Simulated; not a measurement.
**Formation energy of BiF3-type GdBr₃**

The computed numbers are results of PBE, scalar-relativistic (collinear spin) in a plane-wave PAW code at 420 eV, 10×10×10 k-mesh, Gaussian smearing of 0.05 eV; PAW files: the program's generated set soft_2.

This is a trial structure; measured cells of the compound in the Crystallography Open Database are in space group C2/m.

Symmetry: Fm-3m, No. 225, cubic system. Conventional cell: a = 7.457 Å, b = 7.457 Å, c = 7.457 Å, α = 90.00°, β = 90.00°, γ = 90.00°. Around Gd (site symmetry m-3m) lie 8 Br at 3.23 Å. Br (site symmetry m-3m) is surrounded by 8 Br at 3.23 Å. Around Br (site symmetry -43m) lie 4 Gd at 3.23 Å and 4 Br at 3.23 Å. (Shells end 15 % past the nearest neighbour.)

The elements were computed in their standard states with the same datasets, cutoff and functional. The compound's run is ferromagnetic, with site spin moments Gd 6.86; Br 0.06 μB. Total energies depend on the potentials used, so only differences within one code and one set of settings carry meaning.

Energy of the relaxed cell (4 atoms, smearing extrapolated to zero): -17687.095 eV. Elements, in eV/atom: Gd -9332.227, Br -2783.181.

**Question.** What is the formation energy?

**Answer.** [-17687.095 − (1 × -9332.227 + 3 × -2783.181)] / 4 = -1.33 eV/atom, or -128 kJ per mole of atoms.

The value is for 0 K, without zero-point energy. Uncorrected semilocal values for oxides, chalcogenides and halides often miss by tenths of an eV an atom. A negative value shows stability against the elements alone, not against other compounds or structures.

Bader charges against formal ones: Gd +1.95 (+3), Br −0.65 (−1). The cations give up 65 % of the formal charge; Bader charges stay under formal ones because the anions' density reaches into the cations' basins.

Formal charges Gd³⁺, Br⁻ leave Gd³⁺ with an open 4f⁷ shell. A part-filled shell gives a gap only if something splits it: here on each such atom exchange fills one spin channel and leaves the other empty, so the half-filled shell acts almost as a closed one, and the gap is 0.41 eV.

Semilocal functionals without a U place occupied f levels too high and empty ones too low, so gaps that touch them come out too small. Spin–orbit coupling, which matters for such heavy elements, is left out. The run wasn't fully tested for a lower electronic state. Site moments are of spin, integrated over atomic spheres. The moments were started parallel, and the real magnetic order may be another.

Time and hardware: the run behind this (4 atoms in its input, 2 SCF iterations) took 44 s (wall time) on 2 threads of Arm Neoverse V1, with a peak memory of 0.74 GiB. Launch command: `dft run input.yaml --threads 2 --pin off --max-ram 2662MiB --backend cpu --events-out ev --progress --plain --runs-dir out`. The host was shared, so the time is rough. The program was a development build.
